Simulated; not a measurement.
Computed with DFT PBE, scalar-relativistic, plane waves, PAW. All cells share a 420 eV cutoff and Γ-centred k meshes spaced at most about 0.3 Å⁻¹ (about 0.25 or finer for metals, 2π included). No spin polarisation in the final relaxations.

Temperature and zero-point effects are left out.

Two relaxed structures of Hf3TiN4:

A.

```
Hf Ti N
1.0
     4.49046    0.00000    0.00000
     0.00000    4.49046    0.00000
     0.00000    0.00000    4.49046
Hf Ti N
3 1 4
Cartesian
  2.2452 0.0000 0.0000
  0.0000 0.0000 2.2452
  0.0000 2.2452 0.0000
  2.2452 2.2452 2.2452
  0.0000 2.2452 2.2452
  2.2452 2.2452 0.0000
  0.0000 0.0000 0.0000
  2.2452 0.0000 2.2452
```

B.

```
Hf Ti N
1.0
     3.17618    0.00000    0.00000
     0.00000    3.17618    0.00000
     0.00000    0.00000    8.97841
Hf Ti N
3 1 4
Cartesian
  1.5881 1.5881 2.1561
  0.0000 0.0000 4.4892
  1.5881 1.5881 6.8223
  0.0000 0.0000 0.0000
  0.0000 0.0000 2.2102
  1.5881 1.5881 4.4892
  0.0000 0.0000 6.7682
  1.5881 1.5881 0.0000
```

Question: Which placement of the atoms is lower in energy, and by how much?

Answer: They are level within the accuracy (3 meV/atom apart, with B the lower in these runs). The two share one framework of sites and differ in which element sits where. A has Hf and Ti ordered on rock salt sites, space group Pm-3m (No. 221), 11.3 Å³/atom and no gap on its mesh; B has Hf and Ti ordered on rock salt sites, space group P4/mmm (No. 123), 11.3 Å³/atom and no gap. Counting N atoms around Hf and Ti (those within 1.25 times the shortest such distance or 1.15 times the sum of covalent radii), A and B both have Hf 6, Ti 6. In A, Hf has 6 N at 2.25 Å, 4 Ti at 3.18 Å and 8 Hf at 3.18 Å; Ti has 6 N at 2.25 Å and 12 Hf at 3.18 Å; N on a site of symmetry 4/mmm has 2 Ti at 2.25 Å and 4 Hf at 2.25 Å; 1 more site not described. In B, around Hf on a site of symmetry 4mm lie 6 N at 2.16–2.33 Å, 4 Ti at 3.11 Å and 8 Hf at 3.18–3.24 Å; Ti has 6 N at 2.21–2.25 Å and 8 Hf at 3.11 Å; around N on a site of symmetry 4mm lie 1 Ti at 2.21 Å and 5 Hf at 2.25–2.28 Å; 3 more sites not described. Both come from invented guesses.

For metals, differences of a few meV/atom aren't resolved. These runs have no spin–orbit coupling, which can matter for Hf. Cells relaxed within their symmetry can be saddle points.

Of two of the runs behind this (PBE cell relaxation; inputs of 8 atoms), the shorter took 66 s of wall time and the longer 4.6 min, on one thread of AMD EPYC (Zen 3). Launch command: `dft run input.yaml --threads 1 --pin off --max-ram 2560MiB --backend cpu --events-out ev --progress --plain --runs-dir out`. The hosts were shared, so the times are rough. The program was a development build.
